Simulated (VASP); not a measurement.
# ThSb: relaxation of shape and atoms at fixed volume with PBEsol

Crystal: ThSb.

```xyz
4
Lattice="5.3714 0.0000 0.0000 -2.6857 4.6518 0.0000 0.0000 0.0000 6.1789" Properties=species:S:1:pos:R:3 pbc="T T T"
Th    2.6857    1.5506    0.3868
Th    0.0000    3.1012    3.4763
Sb    2.6857    1.5506    3.4763
Sb    0.0000    3.1012    0.3868
```

The cell comes from a database or a generator and needn't be the stable form of this composition.

```json
{
 "Program": "VASP 6.6.1",
 "Task": "relaxation of shape and atoms at fixed volume",
 "Functional": "PBEsol",
 "Potentials or basis": "VASP PAW PBE potentials, release 64 (Th, Sb)",
 "Cutoff": "600 eV",
 "k mesh": "8 × 8 × 6",
 "Occupations": "gaussian, width 0.05 eV",
 "Spin": "no spin polarisation",
 "Dipole correction": "no",
 "Further INCAR settings": "ALGO = Fast; EDIFF = 1e-06; IBRION = 2; EDIFFG = -0.01; NSW = 60; ISIF = 4"
}
```

The energy gained by relaxing is 0.6 meV/atom. The ionic steps are 3 and the pressure after relaxing is 0.2 GPa. The band gap on the k mesh is none (metal or under the smearing width).

Step by step:
| step | energy change (eV) | largest force (eV/Å) | pressure (GPa) | volume (Å³) |
| --- | --- | --- | --- | --- |
| 1 | 0.0000 | 0.0000 | 0.25 | 154.39 |
| 2 | -0.0003 | 0.0000 | 0.10 | 154.39 |
| 3 | -0.0023 | 0.0000 | 0.17 | 154.39 |

Final structure:
```cif
data_structure
_symmetry_space_group_name_H-M 'P 1'
_symmetry_Int_Tables_number 1
_cell_length_a 5.3597
_cell_length_b 5.3597
_cell_length_c 6.2060
_cell_angle_alpha 90.000
_cell_angle_beta 90.000
_cell_angle_gamma 120.000
_cell_volume 154.39
loop_
_atom_site_label
_atom_site_type_symbol
_atom_site_fract_x
_atom_site_fract_y
_atom_site_fract_z
_atom_site_occupancy
Th1 Th 0.66667 0.33333 0.06260 1
Th2 Th 0.33333 0.66667 0.56260 1
Sb1 Sb 0.66667 0.33333 0.56260 1
Sb2 Sb 0.33333 0.66667 0.06260 1
```

Levels at points of the mesh, in eV from the Fermi level:
```tsv
k point	band 14	band 15	band 16	band 17	band 18	band 19	band 20	band 21
(0.00, 0.00, 0.00)	-2.72	-1.89	-1.07	-0.49	-0.49	0.05	0.97	0.98
(0.50, 0.00, 0.00)	-2.04	-1.94	-1.67	-0.87	-0.09	0.05	0.81	1.22
(0.00, 0.00, 0.50)	-3.03	-3.03	-3.03	0.58	0.58	0.82	0.82	0.82
(0.50, 0.00, 0.50)	-2.66	-2.24	-2.24	0.27	0.27	0.79	0.79	1.02
```

It took 6.7 min on 1 thread of Intel(R) Xeon(R) 6975P-C (Granite Rapids) (shared host), peak memory 0.47 GiB.

Caveat: the PAW data sets were made with another functional, which shifts forces and pressure a little; spin-orbit coupling is left out, which moves the levels of the heavy elements.
